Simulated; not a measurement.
**zincblende-structured YN**

Method: r²SCAN, scalar-relativistic; no spin polarisation; PAW, 500 eV, Γ-centred 8×8×8 mesh, 0.05 eV Gaussian smearing. The datasets are the program's generated set soft_2.

```yaml
crystal:
  lattice:
    - [0.00000, 2.63369, 2.63369]
    - [2.63369, 0.00000, 2.63369]
    - [2.63369, 2.63369, 0.00000]
  atoms:
    - { symbol: Y, position: [0.00000, 0.00000, 0.00000] }
    - { symbol: N, position: [0.25000, 0.25000, 0.25000] }
```

The start was a prototype's sites filled with these elements. The Crystallography Open Database lists the compound in space group Fm-3m (rock salt), so this is a trial structure.

The cell is relaxed to zero pressure at this level.

Path: Γ–X–U | K–Γ–L–W–X, with Γ = (0.000, 0.000, 0.000), X = (-0.500, -0.500, 0.000), U = (-0.375, -0.375, 0.250), K = (-0.375, 0.000, 0.375), L = (0.000, 0.000, 0.500), W = (-0.500, -0.250, 0.250) in reciprocal vectors of the calculation's cell.

Levels between -3 and 5 eV from the Fermi level at the path's named points:
| point | below E_F (eV) | above E_F (eV) |
| --- | --- | --- |
| Γ | -2.85 -2.85 -2.85 | 1.25 4.69 4.69 |
| X | -1.28 -1.28 | 1.42 4.44 |
| U and K | -1.67 -1.60 | 1.42 4.36 |
| L | -2.77 -2.33 -2.33 | 3.50 |
| W | -2.91 -2.30 -1.25 | 1.33 3.70 |

Question: By these bands, is it a metal or an insulator, and if it has a gap, where are the band edges on this path?

Answer: An insulator with a gap of 2.51 eV on the path, the valence band topping at W and the conduction band bottoming at Γ; the smallest direct gap is 2.58 eV.

Formal charges Y³⁺, N³⁻ balance and leave closed shells on every ion, so a band insulator is expected, and the gap is 2.51 eV.

Within 0.6 eV of the edges the projected states are 84 % N 2p at the top of the valence band and 86 % Y 4d at the bottom of the conduction band. Crossing the gap moves an electron from the anion's filled p shell to the metal's empty orbitals, as in ionic insulators.

It ran for 8.2 s on 2 threads of Intel(R) Xeon(R) 6975P-C (Granite Rapids), on a shared host, peak memory 0.48 GiB.

Kohn–Sham gaps of semilocal functionals lie under measured ones, often by a third or more.
